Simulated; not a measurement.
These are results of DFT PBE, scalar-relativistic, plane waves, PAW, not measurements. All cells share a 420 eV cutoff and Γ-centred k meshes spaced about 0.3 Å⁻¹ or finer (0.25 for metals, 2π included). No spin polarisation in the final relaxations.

All energies are static (0 K, no zero-point motion). All come from trial cells, and lower structures may exist.

Question: Which of these relaxed structures of Zr₃TiB₄ is the lowest in energy?
1.

Space group P-6m2 (No. 187). a = 3.124 Å, b = 3.124 Å, c = 12.256 Å, α = 90.00°, β = 90.00°, γ = 120.00°
```
atom  site  symmetry       x       y       z
  Zr    2g       3m. 0.0000  0.0000  0.7274
  Zr    1d      -6m2  0.3333  0.6667  0.5000
  Ti    1a      -6m2  0.0000  0.0000  0.0000
   B    2h       3m. 0.3333  0.6667  0.8703
   B    2i       3m. 0.6667  0.3333  0.8700
```

2.

Space group P-6m2 (No. 187). a = 3.163 Å, b = 3.163 Å, c = 12.060 Å, α = 90.00°, β = 90.00°, γ = 120.00°
```csv
atom,site,symmetry,x,y,z
Zr,1e,-6m2,0.6667,0.3333,0.0000
Zr,2i,3m.,0.6667,0.3333,0.7072
Ti,1b,-6m2,0.0000,0.0000,0.5000
B,2g,3m.,0.0000,0.0000,0.8521
B,2h,3m.,0.3333,0.6667,0.8519
```

3.

Space group Pm (No. 6). a = 4.958 Å, b = 3.204 Å, c = 6.493 Å, α = 90.00°, β = 91.10°, γ = 90.00°
```json
{"atom": "Zr", "site": "1b", "symmetry": "m", "x": "0.8763", "y": "0.5000", "z": "0.1707"}
{"atom": "Zr", "site": "1b", "symmetry": "m", "x": "0.6315", "y": "0.5000", "z": "0.6816"}
{"atom": "Zr", "site": "1a", "symmetry": "m", "x": "0.3757", "y": "0.0000", "z": "0.3250"}
{"atom": "Ti", "site": "1a", "symmetry": "m", "x": "0.1353", "y": "0.0000", "z": "0.8163"}
{"atom": "B", "site": "1a", "symmetry": "m", "x": "0.5703", "y": "0.0000", "z": "0.9712"}
{"atom": "B", "site": "1b", "symmetry": "m", "x": "0.3970", "y": "0.5000", "z": "0.0226"}
{"atom": "B", "site": "1b", "symmetry": "m", "x": "0.0958", "y": "0.5000", "z": "0.5351"}
{"atom": "B", "site": "1a", "symmetry": "m", "x": "0.9181", "y": "0.0000", "z": "0.4775"}
```

Answer: 1. It has space group P-6m2 (No. 187); the next, 2, with space group P-6m2 (No. 187), lies 21 meV/atom higher. Counting B atoms around Ti and Zr (those within 1.25 times the shortest such distance or 1.15 times the sum of covalent radii, 1.27 where that leaves under three; a plus sign parts nearer from farther groups; the shortest distance is added where it exceeds 1.18 times the sum of covalent radii; a slash parts the counts of unlike sites), the lowest has Zr 6/8+12 from 4.5 Å, Ti 12 and the next has Zr 6/12, Ti 8+12 from 4.2 Å. The lowest and the next both hold B–B nets.

Some structure types and database cells were kept out of the candidates from the start, so a known form may be missing.

Run times: 6 of the runs behind this (PBE cell relaxation; inputs of 8 atoms) took 14 s to 3.3 min of wall time each (median 44 s), on one thread of Intel Xeon Platinum 8488C (Sapphire Rapids). Launch command: `dft run input.yaml --threads 1 --pin off --max-ram 2560MiB --backend cpu --events-out ev --progress --plain --runs-dir out`. The hosts were shared, and the program was a development build.
